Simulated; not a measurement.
**Screening candidate structures of In3Sb2As**

Level of theory: DFT PBE, scalar-relativistic, plane waves, PAW. The screen uses 420 eV, coarse Γ-centred meshes (up to 0.6 Å⁻¹ on the start cell), Gaussian smearing of 0.2 eV, tolerances of 0.08 eV/Å and 0.8 GPa and 16 steps at most, with the symmetry of each start kept. No spin polarisation. Energies are free energies per atom, good to about 0.1 eV/atom between metallic cells, end volumes are rough, and groups of ends are read at 0.1 Å.

The candidates are structure types from databases with the species swapped and random cells on Wyckoff sites, with guessed sizes.

| # | made from | sites | V start (Å³/atom) |
| --- | --- | --- | --- |
| 1 | random sites (Cmmm) | In 2d, 4j; Sb 2a, 2c; As 2b | 28.7 |
| 2 | random sites (R32) | In 9e; Sb 6c; As 3b | 27.9 |
| 3 | Nd2Ga3Cu cell (P3m1) | In 1c, 1c, 1a; Sb 1b, 1b; As 1a | 27.5 |
| 4 | random sites (P6/mmm) | In 2d, 1a; Sb 2c; As 1b | 28.9 |
| 5 | Li3Tl2Cd cell (P4/mmm) | In 2g, 1b; Sb 2h; As 1c | 25.6 |
| 6 | random sites (P4/mmm) | In 2h, 1b; Sb 2e; As 1d | 32.5 |
| 7 | random sites (R-3m) | In 9d; Sb 6c; As 3a | 31.5 |
| 8 | Y2Ga3Cu cell (P3m1) | In 1b, 1b, 1a; Sb 1c, 1c; As 1a | 27.3 |
| 9 | random sites (P1) | In 1a, 1a, 1a; Sb 1a, 1a; As 1a | 29.6 |
| 10 | random sites (P6/mmm) | In 2e, 1b; Sb 2d; As 1a | 32.3 |
| 11 | random sites (I4/mmm) | In 4d, 2a; Sb 4e; As 2b | 25.9 |
| 12 | Eu2Ge3Au cell (P-6m2) | In 1b, 1c, 1d; Sb 2i; As 1a | 28.0 |
| 13 | random sites (P31m) | In 3c; Sb 2b; As 1a | 27.7 |
| 14 | random sites (I4/mmm) | In 4e, 2b; Sb 4d; As 2a | 31.4 |
| 15 | Hf2Sb3Pd cell (P-4m2) | In 2g, 1a; Sb 2g; As 1b | 24.9 |
| 16 | random sites (P3m1) | In 3d; Sb 1a, 1c; As 1a | 30.4 |
| 17 | random sites (Immm) | In 4i, 2b; Sb 2a, 2d; As 2c | 29.5 |
| 18 | random sites (P6/mmm) | In 2e, 1b; Sb 2c; As 1a | 31.4 |
| 19 | random sites (Amm2) | In 4e, 2a; Sb 4c; As 2a | 31.0 |
| 20 | random sites (I4mm) | In 4b, 2a; Sb 4b; As 2a | 30.6 |
| 21 | random sites (I4/mmm) | In 4c, 2b; Sb 4d; As 2a | 32.4 |
| 22 | Gd2CoNi3 cell (P-6m2) | In 1f, 1a, 1b; Sb 2h; As 1e | 29.6 |
| 23 | random sites (I4/mmm) | In 4d, 2b; Sb 4c; As 2a | 29.9 |
| 24 | random sites (P-6m2) | In 2g, 1c; Sb 2i; As 1e | 27.8 |
| 25 | random sites (P4mm) | In 1b, 2c; Sb 2c; As 1b | 26.2 |
| 26 | random sites (P6/mmm) | In 2d, 1b; Sb 2e; As 1a | 31.5 |
| 27 | random sites (I4/mmm) | In 4d, 2b; Sb 4e; As 2a | 28.9 |
| 28 | Hf2CuSb3 cell (P-4m2) | In 1b, 2g; Sb 2g; As 1a | 24.9 |
| 29 | random sites (Amm2) | In 4d, 2a; Sb 4e; As 2b | 28.1 |
| 30 | TmB2Ru3 cell (P6/mmm) | In 3g; Sb 2c; As 1a | 26.1 |
| 31 | Li3NdSb2 cell (P-3m1) | In 1b, 2d; Sb 2d; As 1a | 29.4 |
| 32 | Ag3AuS2 cell (P1) | In 1a, 1a, 1a; Sb 1a, 1a; As 1a | 27.6 |
| 33 | random sites (Cmm2) | In 4e, 2a; Sb 4c; As 2b | 29.7 |

Problem. Which candidates end lowest after the short relaxation, and how do the others rank?

Solution. The lowest end, though stopped early, has space group P1 (No. 1) and 30.9 Å³/atom; only candidate 9 reaches it. The lowest start before relaxing, candidate 4, ends close behind. 11 other ends lie within 0.1 eV/atom of it, so the top isn't resolved yet.

```
 #  E start (eV/atom)  E end (eV/atom)  end group  V end (Å³/atom)       finished  same end as
 9               1.86             0.00         P1             30.9  stopped early            -
32               0.43             0.01         P1             31.9  stopped early            -
 4               0.07             0.01     P6/mmm             26.5            yes            -
 3               0.19             0.02       P3m1             29.6            yes            -
29               1.57             0.04       Amm2             30.2            yes            -
33               1.02             0.04       Cmm2             29.0            yes            -
 8               0.17             0.04       P3m1             26.3            yes            -
19               3.26             0.05       Amm2             30.1  stopped early            -
 5               0.08             0.05     P4/mmm             25.7            yes            -
31               0.32             0.06      P-3m1             26.5            yes            -
28               0.13             0.09      P-4m2             27.4            yes            -
15               0.13             0.09      P-4m2             27.6            yes           28
25               1.87             0.10       P4mm             29.6            yes            -
22               0.31             0.10      P-6m2             26.2            yes            -
12               0.33             0.10      P-6m2             26.1            yes           22
 2               1.92             0.11        R32             30.9            yes            -
13               1.30             0.13       P31m             26.0            yes            -
24               1.35             0.15      P-6m2             38.0            yes            -
 7               0.83             0.19       R-3m             31.0            yes            -
20               3.47             0.22       I4mm             33.5            yes            -
 1               1.83             0.26       Cmmm             35.4            yes            -
11               1.12             0.27     I4/mmm             34.5            yes            -
27               1.53             0.27     I4/mmm             34.4            yes           11
17               1.71             0.27       Immm             34.5            yes            -
16               2.72             0.29       P3m1             42.8            yes            -
23               2.27             0.33     I4/mmm             35.0            yes            -
 6               2.81             0.35     P4/mmm             58.9            yes            -
14               0.48             0.35     I4/mmm             33.7            yes            -
21               1.64             0.42     I4/mmm             31.5            yes            -
30               0.78             0.43     P6/mmm             29.9            yes            -
10               1.27             0.54     P6/mmm             46.1            yes            -
18               3.73             0.57     P6/mmm             50.4            yes            -
26               3.51             0.58     P6/mmm             46.7            yes            -
```

Energies count from the lowest end; groups are read at 0.1 Å. Cells stopped early, at the step cap or the time limit, are upper bounds. Ends are matched loosely, so a merged end can be a slightly distorted copy, and ends listed apart can be strained forms of one structure.

These runs have no spin–orbit coupling, which can matter for Sb. The runs shown took about 62 CPU minutes on Arm Neoverse V1, a shared host. Some structure types and database cells were kept out of the candidates from the start, so a known form may be missing.
